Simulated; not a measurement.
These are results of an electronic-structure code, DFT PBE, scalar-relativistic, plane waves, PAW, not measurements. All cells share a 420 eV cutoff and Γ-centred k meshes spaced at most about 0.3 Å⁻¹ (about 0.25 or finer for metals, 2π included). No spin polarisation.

Temperature and zero-point effects are left out.

Two forms of Sc₂GeTe₅ were relaxed alike.

A.

```yaml
crystal:
  lattice:
    - [8.04101, 0.00000, 0.00000]
    - [0.00000, 12.67143, 0.00000]
    - [0.00000, 0.00000, 4.26406]
  atoms:
    - { symbol: Sc, position: [0.42840, 0.16765, 0.50000] }
    - { symbol: Sc, position: [0.57159, 0.83235, 0.50000] }
    - { symbol: Sc, position: [0.07160, 0.66765, 0.50000] }
    - { symbol: Sc, position: [0.92841, 0.33235, 0.50000] }
    - { symbol: Ge, position: [0.50000, 0.50000, 0.00000] }
    - { symbol: Ge, position: [0.00000, 0.00000, 0.00000] }
    - { symbol: Te, position: [0.36070, 0.71174, 0.00000] }
    - { symbol: Te, position: [0.63930, 0.28826, 0.00000] }
    - { symbol: Te, position: [0.72058, 0.54431, 0.50000] }
    - { symbol: Te, position: [0.27942, 0.45569, 0.50000] }
    - { symbol: Te, position: [0.50000, 0.00000, 0.00000] }
    - { symbol: Te, position: [0.13930, 0.21174, 0.00000] }
    - { symbol: Te, position: [0.86070, 0.78826, 0.00000] }
    - { symbol: Te, position: [0.77942, 0.04431, 0.50000] }
    - { symbol: Te, position: [0.22058, 0.95569, 0.50000] }
    - { symbol: Te, position: [0.00000, 0.50000, 0.00000] }
```

B.

```yaml
crystal:
  lattice:
    - [2.97007, -7.13964, 0.00000]
    - [2.97007, 7.13964, 0.00000]
    - [0.00000, 0.00000, 13.07864]
  atoms:
    - { symbol: Sc, position: [0.16757, 0.83243, 0.56459] }
    - { symbol: Sc, position: [0.16757, 0.83243, 0.93541] }
    - { symbol: Sc, position: [0.83243, 0.16757, 0.43541] }
    - { symbol: Sc, position: [0.83243, 0.16757, 0.06459] }
    - { symbol: Ge, position: [0.79440, 0.20560, 0.75000] }
    - { symbol: Ge, position: [0.20560, 0.79440, 0.25000] }
    - { symbol: Te, position: [0.96585, 0.03415, 0.60351] }
    - { symbol: Te, position: [0.67771, 0.32229, 0.58092] }
    - { symbol: Te, position: [0.96585, 0.03415, 0.89649] }
    - { symbol: Te, position: [0.67771, 0.32229, 0.91908] }
    - { symbol: Te, position: [0.27383, 0.72617, 0.75000] }
    - { symbol: Te, position: [0.03415, 0.96585, 0.39649] }
    - { symbol: Te, position: [0.32229, 0.67771, 0.41908] }
    - { symbol: Te, position: [0.03415, 0.96585, 0.10351] }
    - { symbol: Te, position: [0.32229, 0.67771, 0.08092] }
    - { symbol: Te, position: [0.72617, 0.27383, 0.25000] }
```

Task: Which would you expect to be lower, and how large is the difference?

Result: B is lower, by 98 meV/atom. A has space group Pbam (No. 55), 27.2 Å³/atom and no gap on its mesh; B has space group Cmcm (No. 63), 34.7 Å³/atom and a gap of 0.52 eV. Counting Te atoms around Ge and Sc (those within 1.25 times the shortest such distance or 1.15 times the sum of covalent radii, 1.27 where that leaves under three), A has Sc 8, Ge 6 and B has Sc 6, Ge 6. B holds Te–Te pairs (shortest 2.88 Å); in A the shortest Te–Te distance is 3.15 Å, near bonding range too. The lower one is the more open, so pressure narrows the difference. Both come from invented guesses.

These runs have no spin–orbit coupling, which can matter for Te. Kohn–Sham gaps at this level usually fall short of measured ones. The missing spin–orbit coupling can work the other way here. Cells relaxed within their symmetry can be saddle points.
